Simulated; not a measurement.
# PdRhF$_{3}$ (P6/mmm) at 2 levels of theory

One geometry, relaxed with PBE; plane waves with PAW potentials, scalar-relativistic. Collinear spin, ending at 4.6 μB a primitive cell. Gaps are the least over mesh and band path; pressure is positive in compression.

```xyz
10
Lattice="4.4947 0.0000 0.0000 -2.2474 3.8926 0.0000 0.0000 0.0000 8.0489" Properties=species:S:1:pos:R:3 pbc="T T T"
Pd    0.0000    2.5950    4.0244
Pd    2.2474    1.2975    4.0244
Rh    0.0000    2.5950    0.0000
Rh    2.2474    1.2975    0.0000
F     0.0000    2.5950    1.9709
F     0.0000    2.5950    6.0779
F     2.2474    1.2975    6.0779
F     2.2474    1.2975    1.9709
F     0.0000    0.0000    4.0244
F     0.0000    0.0000    0.0000
```

```csv
level,cutoff (eV),k mesh,gap (eV),pressure (GPa),largest moment (μB)
PBE,420,12×12×4,0,0.0,1.09
```

Problem. What comes out on the same cell with r2SCAN?

Solution.
```json
{"level": "r2SCAN", "cutoff (eV)": "500", "k mesh": "12×12×4", "gap (eV)": "0", "pressure (GPa)": "-4.2", "largest moment (μB)": "1.16"}
```

The state reached may not be the lowest one.

It was reached by relaxing an invented guess, and it needn't be the stable form of this composition.

Cost: 4 of the runs behind this (inputs of 10 atoms) took 4.3 to 14 min of wall time each, on one thread of Arm Neoverse V1. Among them: PBE cell relaxation (2 runs), 4.3 to 14 min each; r2SCAN single point, 13 min. Each time covers all that its run computed. The hosts were shared with other jobs. The program was a development build.
